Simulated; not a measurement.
# W, diamond: geometry optimisation

Computed with an electronic-structure code, DFT, PBEsol, plane waves (420 eV) with PAW, scalar-relativistic. (PAW data from PBE, frozen cores regenerated.)

k-point mesh 10×10×10, Fermi-Dirac smearing 0.1 eV, no spin polarisation. Cell and atoms relax.

Starting structure:

```yaml
crystal:
  lattice:
    - [0.0, 2.7760741367, 2.7760741367]
    - [2.7760741367, 0.0, 2.7760741367]
    - [2.7760741367, 2.7760741367, 0.0]
  atoms:
    - { symbol: W, position: [0.125, 0.125, 0.125] }
    - { symbol: W, position: [0.875, 0.875, 0.875] }
hamiltonian:
  xc: pbesol
  pseudopotentials:
    kind: paw
    paw:
      W: "pseudopotentials/W.paw"
basis:
  ecutwfc: 420
  fft_grid_basis: typed
kpoints:
  mp_grid: { grid: [10, 10, 10], shift: [0, 0, 0] }
magnetization:
  spin_polarized: false
scf:
  occupations: { method: fermi_dirac, width: 0.1 }
relax:
  max_steps: 60
  f_tol: 0.01
  cell: {}
```

Task: What cell does the relaxation end in?

Result: Fd-3m with a = 5.758 Å; 23.87 Å³ per atom against 21.39 at the start (11.6 %).

Task: How much energy does the relaxation gain?

Result: 123.1 meV per atom.

Time and hardware: the PBEsol relaxation behind this (2 atoms in its input) took 4.5 s (wall time) on 2 threads (processor not recorded). The program was a development build.
